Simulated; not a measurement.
An input:

```yaml
crystal:
  lattice:
    - [0.0, 2.9367061632, 2.9367061632]
    - [2.9367061632, 0.0, 2.9367061632]
    - [2.9367061632, 2.9367061632, 0.0]
  atoms:
    - { symbol: Re, position: [0.125, 0.125, 0.125] }
    - { symbol: Re, position: [0.875, 0.875, 0.875] }
hamiltonian:
  xc: blyp
  pseudopotentials:
    kind: paw
    paw:
      Re: "pseudopotentials/Re.paw"
basis:
  ecutwfc: 420
  fft_grid_basis: typed
kpoints:
  mp_grid: { grid: [11, 11, 11], shift: [0, 0, 0] }
magnetization:
  spin_polarized: false
scf:
  occupations: { method: fermi_dirac, width: 0.1 }
  lower_state_search: "off"
output:
  stress: true
```

Terminal output

```
Engine: dft, x86_64-unknown-linux-gnu
Pseudopotentials: kind: paw
Pseudopotential: Re, paw, valence charge 15, recommended cutoff 420 eV (normal) 
Functional definition: BLYP
  parameter beta = 0.0042
  parameter a = 0.04918
  parameter b = 0.132
  parameter c = 0.2533
  parameter d = 0.349
  exchange = b88_x(beta = beta)
  correlation = lyp_c(a = a, b = b, c = c, d = d)
Crystal: 2 atoms, lattice volume = 50.654 Å³
Basis set: ecut = 420 eV, 965 PW (Γ), exchange–correlation on 60×60×60 points (8 copies of the dense FFT grid, shifted against one another)
Bands: 19, of which v1, the nominal top of the filled ones, is band 15 counted from 1 (14 counted from 0)
Symmetry: 48 space group operations
Space group: Fd-3m (ITA 227), of the structure as read, at distance tolerance 3.7e-5 Å
k-points: 56 of 1331
Non-local potential: Re, projectors of the file, l = 0: 3, l = 1: 2, l = 2: 2, l = 3: 1
PAW form: soft (Blöchl's): semilocal exchange-correlation on the pseudo side does not see the compensation charge
PAW frozen core: Re, regenerated for the run's functional, and the local potential with it (the file was generated under x = pbe(κ = 0.804, μ = 0.2195149727645171), c = pbe(β = 0.06672455060314922))
PAW one-centre angular grid: Re, 590 points (default); XC on 64 Gauss nodes
Initial density: superposition of atomic densities (neutral atoms: chi_scale 0, normalization atom), corrected by the library's trained network
Initial wavefunctions: pseudopotential atomic-orbital guess
Functional: x = b88, c = lyp
SCF iter   1: F=—  HF=-21782.943516 eV  |F-HF|=—  |Δ(HF+E_count)|=         —  Δρ=5.88e-3  dr2=2.12e-2  ethr=1.77e-3  ⟨swp⟩=5.0  Hψ=4379  notcnv=0
SCF iter   2: F=—  HF=-21782.942677 eV  |F-HF|=—  |Δ(HF+E_count)|=   8.39e-4  Δρ=3.53e-3  dr2=7.66e-3  ethr=7.07e-5  ⟨swp⟩=1.8  Hψ=1612  notcnv=0
SCF iter   3: F=—  HF=-21782.942262 eV  |F-HF|=—  |Δ(HF+E_count)|=   4.15e-4  Δρ=6.39e-4  dr2=2.47e-4  ethr=2.55e-5  ⟨swp⟩=2.0  Hψ=1460  notcnv=0
SCF iter   4: F=—  HF=-21782.942344 eV  |F-HF|=—  |Δ(HF+E_count)|=   8.20e-5  Δρ=1.58e-4  dr2=1.74e-5  ethr=8.24e-7  ⟨swp⟩=2.1  Hψ=1451  notcnv=0
SCF iter   5: F=—  HF=-21782.942354 eV  |F-HF|=—  |Δ(HF+E_count)|=   9.71e-6  Δρ=5.24e-5  dr2=1.77e-6  ethr=5.82e-8  ⟨swp⟩=2.0  Hψ=1432  notcnv=0
SCF iter   6: F=-21782.942355 eV  HF=-21782.942355 eV  |F-HF|=1.29e-7  |Δ(HF+E_count)|=   1.49e-6  Δρ=1.20e-5  dr2=5.52e-8  ethr=3.33e-10  ⟨swp⟩=3.0  Hψ=3990  notcnv=0
SCF 1 converged in 6 iterations: F = -21782.942355 eV  dr2 = 5.52e-8
SCF converged after 6 iterations
Free energy (F): -21782.942355 eV
Harris-Foulkes:  -21782.942355 eV  (|F-HF|=1.29e-7)
Internal energy: -21782.888147 eV  (E = F + TS)
E sigma→0 (E₀):  -21782.915251 eV
Entropy (-TS):   -0.054209 eV (-27.104 meV/atom)
Fermi energy:    12.423637 eV
--- Per-component energies (eV) ---
  E_band       = -472.507465
  E_kinetic    = 1068.555615
  E_local      = -2860.619663  (includes V_loc(G=0)·N_el)
  E_nonlocal   = 104.802116
  E_hartree    = 1045.326624
  E_xc         = -791.912153
  E_vxc        = -587.229383  (∫ρ·V_xc dr)
  E_paw        = -17377.882392  (= ΣΔE_a)
  E_vpaw       = -288.669190  (= ΣTr[D̂ρ^β])
  E_aug_tail   = -0.000153  (compensation charges beyond the density's cutoff)
  E_ewald      = -2971.491699
  E_core_change = 0.333557  (= ΣΔE_core)
  E_smearing   = -0.054209  (= −TS)
  E_closure    = 0.000000  (closes the sum)
  Σ components = -21782.942355   (vs F -21782.942355, Δ=0.00e0)
--- Stress (GPa, compression-positive) ---
      -10.499412       0.000000       0.000000
       -0.000000     -10.499412      -0.000000
        0.000000       0.000000     -10.499412
  P = ⅓ Tr σ = -10.4994 GPa (-104.994 kbar)
```

Command:

```sh
dft run input.yaml --threads 2 --pin off --max-ram 5120MiB --backend cpu --events-out ev --progress --plain --runs-dir out
```

On 2 threads of Intel(R) Xeon(R) 6975P-C (Granite Rapids) (shared host) this took about 0.8 s of wall time and 1.3 s of CPU time.
